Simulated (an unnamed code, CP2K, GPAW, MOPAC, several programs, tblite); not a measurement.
**What each method gives for LiTlS2 (ordering on zincblende)**

LiTlS2 as one 4-atom ordering (R3m) on the zincblende lattice, relaxed with r2SCAN in the unnamed code, was computed with several methods. It is trigonal, R3m (No. 160); a = 4.062 Å, c = 20.060 Å in the conventional setting, 23.88 Å³ an atom. Li is surrounded by 4 S at 2.40–2.55 Å; Tl is surrounded by 4 S at 2.41–2.63 Å; S is surrounded by 3 Li at 2.40 Å and 1 Tl at 2.41 Å; S is surrounded by 1 Li at 2.55 Å and 3 Tl at 2.63 Å. The cell comes from a prototype generator: it can be a known phase or a hypothetical one. Spin polarisation is off.

```cif
data_structure
_symmetry_space_group_name_H-M 'R3m:H'
_symmetry_Int_Tables_number 160
_cell_length_a 4.0615
_cell_length_b 4.0615
_cell_length_c 20.0596
_cell_angle_alpha 90.000
_cell_angle_beta 90.000
_cell_angle_gamma 120.000
_cell_volume 286.57
loop_
_atom_site_label
_atom_site_type_symbol
_atom_site_symmetry_multiplicity
_atom_site_Wyckoff_symbol
_atom_site_fract_x
_atom_site_fract_y
_atom_site_fract_z
_atom_site_occupancy
Li1 Li 3 a 0.00000 0.00000 0.00941 1
Tl1 Tl 3 a 0.33333 0.66667 0.15604 1
S1 S 3 a 0.33333 0.66667 0.03572 1
S2 S 3 a 0.66667 0.33333 0.21549 1
```

Gaps and times are for a single point on this cell; volume and bulk modulus come from each method's own relaxation or energy curve at fixed shape, which is too stiff where a cell has free coordinates or axes. Times are rough, from shared hosts (Arm Neoverse V1), and each method has its own mesh and cell size. A double dagger marks a value from a curve with shape and coordinates held. PM7 (MOPAC), GFN1-xTB (tblite), GFN2-xTB (tblite) treat a cluster of cells at its zone centre, which samples few k points: where these miss a band edge, the gap comes out too large for that reason alone. Gaps from k meshes are read at a limited set of points (mesh, symmetry points, PBE's band edges), so each method's own least gap may be somewhat smaller. xTB and the PM methods were fitted mostly to molecules, and can miss a solid's gap by electronvolts. Minimal bases can be far off for gaps. GLLB-SC's gap includes the derivative discontinuity. d marks a direct gap, i an indirect one (no mark: not told apart), a dash a value that wasn't computed or didn't pass its checks.

```csv
method,kind,gap (eV),own volume (Å³/atom),bulk modulus (GPa),atoms computed,processor time
light PBE (260 eV and a coarse mesh),light plane-wave,0.12 d,–,–,4,2.4 s
GFN1-xTB (tblite),tight binding,0,24.44‡,46‡,108,–
PBE/single zeta (GPAW),small basis,0,–,–,4,–
PBE,semilocal,0.12 d,24.58,42‡,4,15 s
GFN2-xTB (tblite),tight binding,0,–,–,108,–
r2SCAN,semilocal,0.39 d,23.88,48‡,4,39 s
PBE/SZV (CP2K),small basis,0,25.08‡,48‡,4,–
PBE/DZVP (CP2K),small basis,0.06 d,24.90‡,41‡,4,–
PM7 (MOPAC),semi-empirical,5.24,–,–,108,–
GLLB-SC (GPAW),model potential,1.02,–,–,4,–
```

Against r2SCAN (0.39 eV) and with closed or daggered gaps left aside, the nearest gap at the points sampled is that of PBE (-0.27 eV) and the farthest that of PM7 (MOPAC) (+4.85 eV). r2SCAN is only a yardstick of convenience: semilocal gaps usually lie below measured ones, which GLLB-SC and hybrids aim to mend.

Volumes against r2SCAN's: PBE +2.9 %.

Spin-orbit coupling is left out; in compounds of Pb, Bi, Tl or Hg it can lower a gap by up to about 1 eV, split its edges or invert the bands.
